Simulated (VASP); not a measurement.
# AlGaN2 (P3m1) in VASP: relaxation of cell and atoms with PBE

Aim: the relaxation of cell and atoms of AlGaN2 with PBE.

Program: VASP 6.6.1. These are calculated values, not measurements. Logs are shortened: lines on timing, memory, paths and dates and some standing lists are left out, and cuts for length are marked.

## Step 1: The structure

Symmetry: P3m1, No. 156, trigonal system. Conventional cell: a = 3.222 Å, b = 3.222 Å, c = 5.206 Å, α = 90.00°, β = 90.00°, γ = 120.00°. Around Al (site symmetry 3m) lie 4 N at 1.96 to 1.98 Å. Ga (site symmetry 3m) has 4 N at 1.96 to 1.98 Å as nearest neighbours. N (site symmetry 3m) is surrounded by 3 Ga at 1.96 Å and 1 Al at 1.98 Å. Around N (site symmetry 3m) lie 3 Al at 1.96 Å and 1 Ga at 1.98 Å.

The cell was built by a generator and needn't be a form met in nature.

## Step 2: Relaxation of cell and atoms, PBE

INCAR

```
PREC = Normal
ENCUT = 520
EDIFF = 1E-4
ISMEAR = 0
SIGMA = 0.15
LREAL = False
LASPH = True
NELM = 60
ALGO = Fast
ISIF = 3
LWAVE = False
LCHARG = False
GGA = PE
IBRION = 2
NSW = 24
EDIFFG = -0.08
```

KPOINTS

```
regular mesh
0
Gamma
  6 6 3
```

POSCAR

```
AlGaN2
1.0
    3.2218303200      0.0000000000      0.0000000000
   -1.6109151600      2.7901869000      0.0000000000
    0.0000000000      0.0000000000      5.2060686800
Al Ga N
1 1 2
Direct
    0.0000000000      0.0000000000      0.0000000000
    0.3333333300      0.6666666700      0.5000000000
    0.0000000000      0.0000000000      0.3800000000
    0.3333333300      0.6666666700      0.8800000000
```

Potentials or basis: VASP PAW PBE potentials, release 64 (Al, Ga_d, N).

Run with:

```bash
cat potpaw_PBE.64/Al/POTCAR potpaw_PBE.64/Ga_d/POTCAR potpaw_PBE.64/N/POTCAR > POTCAR
mpirun -np 1 vasp_std > vasp.out
```

OUTCAR:

```text
PREC = Normal
   ENCUT = 520
   EDIFF = 1E-4
   ISMEAR = 0
   LREAL = False
   LASPH = True
   NELM = 60
   ISIF = 3
   GGA = PE
   IBRION = 2
   NSW = 24
   EDIFFG = -0.08

 ion  position               nearest neighbor table
   1  0.000  0.000  0.000-   4 1.96   4 1.96   4 1.96   3 1.98
   2  0.333  0.667  0.500-   3 1.96   3 1.96   3 1.96   4 1.98
   3  0.000  0.000  0.380-   2 1.96   2 1.96   2 1.96   1 1.98
   4  0.333  0.667  0.880-   1 1.96   1 1.96   1 1.96   2 1.98

  LATTYP: Found a hexagonal cell.
 ALAT       =     3.2218303200
 C/A-ratio  =     1.6158730172

  Lattice vectors:

 A1 = (   3.2218303200,   0.0000000000,   0.0000000000)
 A2 = (  -1.6109151600,   2.7901869000,   0.0000000000)
 A3 = (   0.0000000000,   0.0000000000,   5.2060686800)

Analysis of symmetry for initial positions (statically):
=====================================================================
 Subroutine PRICEL returns:
 Original cell was already a primitive cell.

 Routine SETGRP: Setting up the symmetry group for a
 hexagonal supercell.

 Subroutine GETGRP returns: Found  6 space group operations
 (whereof  6 operations were pure point group operations)
 out of a pool of 24 trial point group operations.

The static configuration has the point symmetry C_3v.

Analysis of symmetry for dynamics (positions and initial velocities):
=====================================================================
 Subroutine PRICEL returns:
 Original cell was already a primitive cell.

 Routine SETGRP: Setting up the symmetry group for a
 hexagonal supercell.

 Subroutine GETGRP returns: Found  6 space group operations
 (whereof  6 operations were pure point group operations)
 out of a pool of 24 trial point group operations.

The dynamic configuration has the point symmetry C_3v.

 Subroutine INISYM returns: Found  6 space group operations
 (whereof  6 operations are pure point group operations),
 and found     1 'primitive' translations

----------------------------------------------------------------------------------------

                                     Primitive cell

  volume of cell :      46.8000

  direct lattice vectors                    reciprocal lattice vectors
     3.221830320  0.000000000  0.000000000     0.310382578  0.179199465  0.000000000
    -1.610915160  2.790186900  0.000000000     0.000000000  0.358398930  0.000000000
     0.000000000  0.000000000  5.206068680     0.000000000  0.000000000  0.192083520

  length of vectors
     3.221830320  3.221830317  5.206068680     0.358398930  0.358398930  0.192083520

  position of ions in fractional coordinates (direct lattice)
     0.000000000  0.000000000  0.000000000
     0.333333330  0.666666670  0.500000000
     0.000000000  0.000000000  0.380000000
     0.333333330  0.666666670  0.880000000

  ion indices of the primitive-cell ions
   primitive index   ion index
                 1           1
                 2           2
                 3           3
                 4           4

----------------------------------------------------------------------------------------

 KPOINTS: regular mesh

Automatic generation of k-mesh.
 Grid dimensions read from file:
 generate k-points for:    6    6    3

 Generating k-lattice:

  Cartesian coordinates                     Fractional coordinates (reciprocal lattice)
     0.051730430  0.029866578  0.000000000     0.166666667  0.000000000  0.000000000
     0.000000000  0.059733155  0.000000000     0.000000000  0.166666667  0.000000000
     0.000000000  0.000000000  0.064027840     0.000000000  0.000000000  0.333333333

  Length of vectors
     0.059733155  0.059733155  0.064027840

  Shift w.r.t. Gamma in fractional coordinates (k-lattice)
     0.000000000  0.000000000  0.000000000

 Subroutine IBZKPT returns following result:
 ===========================================

 Found     17 irreducible k-points:

 Following reciprocal coordinates:
            Coordinates               Weight
  0.000000  0.000000  0.000000      1.000000
  0.166667 -0.000000  0.000000      6.000000
  0.333333 -0.000000  0.000000      6.000000
  0.500000 -0.000000  0.000000      3.000000
  0.166667  0.166667  0.000000      6.000000
  0.333333  0.166667  0.000000     12.000000
[... 9 lines left out ...]
 -0.166667  0.500000  0.333333     12.000000
  0.333333  0.333333  0.333333      4.000000
   k-points           NKPTS =     17   k-points in BZ     NKDIM =     17   number of bands    NBANDS=     17
   number of dos      NEDOS =    301   number of ions     NIONS =      4
   total plane-waves  NPLWV =   9720
   dimension x,y,z NGX =    18 NGY =   18 NGZ =   30
   dimension x,y,z NGXF=    36 NGYF=   36 NGZF=   60
   ions per type =               1   1   2
   NGX,Y,Z   is equivalent  to a cutoff of   9.29,  9.29,  9.58 a.u.
   NGXF,Y,Z  is equivalent  to a cutoff of  18.58, 18.58, 19.16 a.u.
 SYSTEM =  unknown system
   PREC   = normal    normal or accurate (medium, high low for compatibility)
   ISTART =      0    job   : 0-new  1-cont  2-samecut
   ICHARG =      2    charge: 1-file 2-atom 10-const
   ISPIN  =      1    spin polarized calculation?
   LNONCOLLINEAR =      F non collinear calculations
   LSORBIT =      F    spin-orbit coupling
   LASPH  =      T    aspherical Exc in radial PAW
   ENCUT  =  520.0 eV  38.22 Ry    6.18 a.u.   5.99  5.99  9.68*2*pi/ulx,y,z
   NELM   =     60;   NELMIN=  2; NELMDL= -5     # of ELM steps
   EDIFF  = 0.1E-03   stopping-criterion for ELM
   LREAL  =      F    real-space projection
   EDIFFG = -.8E-01   stopping-criterion for IOM
   NSW    =     24    number of steps for IOM
   IBRION =      2    ionic relax: 0-MD 1-quasi-New 2-CG
   NFREE  =      1    steps in history (QN), initial steepest desc. (CG)
   ISIF   =      3    stress and relaxation
   ISYM   =      2    0-nonsym 1-usesym 2-fastsym
   POTIM  = 0.5000    time-step for ionic-motion
   TEBEG  =    0.0;   TEEND  =   0.0 temperature during run
   PSTRESS=    0.0 pullay stress
   NELECT =      26.0000    total number of electrons
   NUPDOWN=      -1.0000    fix difference up-down
   EMIN   =  10.00;   EMAX   =-10.00  energy-range for DOS
   EFERMI =   0.00;   METHOD = LEGACY
   ISMEAR =     0;   SIGMA  =   0.15  broadening in eV -4-tet -1-fermi 0-gaus
   EFERMI_NEDOS =   21; number of points for ismear=-14 and -15
   IALGO  =     68    algorithm
   IMIX   =      4    mixing-type and parameters
     AMIX     =   0.40;   BMIX     =  1.00
     AMIX_MAG =   1.60;   BMIX_MAG =  1.00
  volume/ion in A,a.u.               =      11.70        78.96
  Fermi-wavevector in a.u.,A,eV,Ry     =   1.345811  2.543214 24.642962  1.811207
  Thomas-Fermi vector in A             =   2.473694
   LORBIT       =      0    0 simple, 1 ext, 2 COOP (PROOUT), +10 PAW based schemes
   GGA     = PE    functional components
   LHFCALC =     F    Hartree Fock is set to
   AEXX    =    0.0000 exact exchange contribution
   IVDW    =     0    specifies the selected vdW correction
   LEPSILON=     F    determine dielectric tensor
   LRPA    =     F    only Hartree local field effects (RPA)
 conjugate gradient relaxation of ions
 non-spin polarized calculation
 RMM-DIIS sequential band-by-band and
 Gauss-broadening in eV      SIGMA  =   0.15
  energy-cutoff  :      520.00
  volume of cell :       46.80
 maximum number of plane-waves:      1281
   NGX = 11   NGY = 11   NGZ = 19

--------------------------------------- Ionic step        1  -------------------------------------------

 number of electron      26.0000030 magnetization

 Free energy of the ion-electron system (eV)
  ---------------------------------------------------
  ext. energy  EPLUGINS =         0.00000000
  ---------------------------------------------------
  free energy    TOTEN  =       -26.92150973 eV

  energy without entropy =      -26.92150973  energy(sigma->0) =      -26.92150973

------------------------ aborting loop because EDIFF is reached ----------------------------------------

  FORCE on cell =-STRESS in cart. coord.  units (eV):
  Direction    XX          YY          ZZ          XY          YZ          ZX
  --------------------------------------------------------------------------------------
  -------------------------------------------------------------------------------------
  Total       -2.0335177     -2.0335177     -1.9338876      0.0000000      0.0000000      0.0000000
  in kB      -69.6165818    -69.6165816    -66.2057881      0.0000000      0.0000000      0.0000000
  external PRESSURE =     -68.4796505 kB  Pullay stress =       0.0000000 kB

 VOLUME and BASIS-vectors are now :
 -----------------------------------------------------------------------------
  energy-cutoff  :      520.00
  volume of cell :       46.80
      direct lattice vectors                 reciprocal lattice vectors
     3.221830320  0.000000000  0.000000000     0.310382578  0.179199465  0.000000000
    -1.610915160  2.790186900  0.000000000     0.000000000  0.358398930  0.000000000
     0.000000000  0.000000000  5.206068680     0.000000000  0.000000000  0.192083520
[... 153 lines left out ...]
 POSITION                                       TOTAL-FORCE (eV/Angst)
 -----------------------------------------------------------------------------------
      0.00000      0.00000      5.13613        -0.000000     -0.000000     -0.002112
     -0.00000      1.83254      2.57799        -0.000000     -0.000000     -0.040186
      0.00000      0.00000      1.89866         0.000000      0.000000      0.182761
     -0.00000      1.83254      4.56726        -0.000000     -0.000000     -0.140463
 -----------------------------------------------------------------------------------
    total drift:                                0.000026      0.000001     -0.022957

  FREE ENERGIE OF THE ION-ELECTRON SYSTEM (eV)
  ---------------------------------------------------
  free  energy   TOTEN  =       -27.0105225912 eV

  energy  without entropy=      -27.0105225912  energy(sigma->0) =      -27.01052259

--------------------------------------- Ionic step        6  -------------------------------------------

 number of electron      26.0000030 magnetization

 Free energy of the ion-electron system (eV)
  ---------------------------------------------------
  ext. energy  EPLUGINS =         0.00000000
  ---------------------------------------------------
  free energy    TOTEN  =       -27.01148235 eV

  energy without entropy =      -27.01148235  energy(sigma->0) =      -27.01148235

 E-fermi :   6.1635     XC(G=0): -11.2029

 val. band max:        5.5346205679   @ k =   0.0000   0.0000   0.0000
 cond. band min:       8.2530443933   @ k =   0.0000   0.0000   0.0000
 fundamental gap:      2.7184238254
 Fermi energy:         6.1634558113

 k-point     1 :       0.0000    0.0000    0.0000
  band No.  band energies     occupation
      1      -9.9555      2.00000
      2      -8.7347      2.00000
      3      -7.5961      2.00000
      4      -7.5961      2.00000
      5      -7.3434      2.00000
      6      -7.3434      2.00000
[... 9 lines left out ...]
     16      15.0937      0.00000
     17      15.9268      0.00000
[... 340 lines left out ...]
 POSITION                                       TOTAL-FORCE (eV/Angst)
 -----------------------------------------------------------------------------------
      0.00000      0.00000      5.13042        -0.000000     -0.000000     -0.009247
     -0.00000      1.83100      2.57404         0.000000      0.000000      0.029696
      0.00000      0.00000      1.90268         0.000000      0.000000      0.025474
     -0.00000      1.83100      4.55734        -0.000000     -0.000000     -0.045923
 -----------------------------------------------------------------------------------
    total drift:                                0.000027      0.000001      0.021418

  FREE ENERGIE OF THE ION-ELECTRON SYSTEM (eV)
  ---------------------------------------------------
  free  energy   TOTEN  =       -27.0114823461 eV

  energy  without entropy=      -27.0114823460  energy(sigma->0) =      -27.01148235

 reached required accuracy - stopping structural energy minimisation
```

Wall time 16 s (1 thread of Intel Xeon 6975P-C (Granite Rapids), shared host); peak memory 0.13 GiB.

Results:

| Item | Value |
| --- | --- |
| Free energy | -27.0115 eV |
| Relaxed volume | 11.18 Å³/atom |
| Relaxed cell | a = 3.171 Å, b = 3.171 Å, c = 5.132 Å, α = 90.00°, β = 90.00°, γ = 120.00° |
| Space group after relaxing (to 0.05 Å) | P3m1 (No. 156) |
| Energy gained by relaxing | 22.5 meV/atom |
| Ionic steps | 6 |
| Pressure after relaxing | 0.7 GPa |
| Largest force after relaxing | 0.046 eV/Å |
| Band gap on the k mesh | 2.72 eV, direct |

Forces on the atoms (eV/Å):
```
Al   0.000  0.000 -0.009
Ga   0.000  0.000  0.030
N    0.000  0.000  0.025
N    0.000  0.000 -0.046
```

Stress tensor (GPa, compression positive):
```
0.55 0.00 0.00
0.00 0.55 0.00
0.00 0.00 1.02
```

The path:
```
step  energy change (eV)  largest force (eV/Å)  pressure (GPa)  volume (Å³)
   1              0.0000                0.9944           -6.85        46.80
   2             -0.0675                0.0537            5.60        43.49
   3             -0.0851                0.3394            1.23        44.46
   4             -0.0850                0.3175            1.86        44.42
   5             -0.0890                0.1828           -0.29        44.83
   6             -0.0900                0.0459            0.71        44.70
```

Final structure:
```cif
data_structure
_symmetry_space_group_name_H-M 'P 1'
_symmetry_Int_Tables_number 1
_cell_length_a 3.1714
_cell_length_b 3.1714
_cell_length_c 5.1321
_cell_angle_alpha 90.000
_cell_angle_beta 90.000
_cell_angle_gamma 120.000
_cell_volume 44.70
loop_
_atom_site_label
_atom_site_type_symbol
_atom_site_fract_x
_atom_site_fract_y
_atom_site_fract_z
_atom_site_occupancy
Al1 Al 0.00000 0.00000 0.99968 1
Ga1 Ga 0.33333 0.66667 0.50156 1
N1 N 0.00000 0.00000 0.37074 1
N2 N 0.33333 0.66667 0.88801 1
```

Caveat: the relaxation stopped at a loose force limit of 0.08 eV/Å, so its end isn't a converged minimum. Expect the measured gap to be larger: semilocal functionals such as PBE lack the derivative discontinuity.
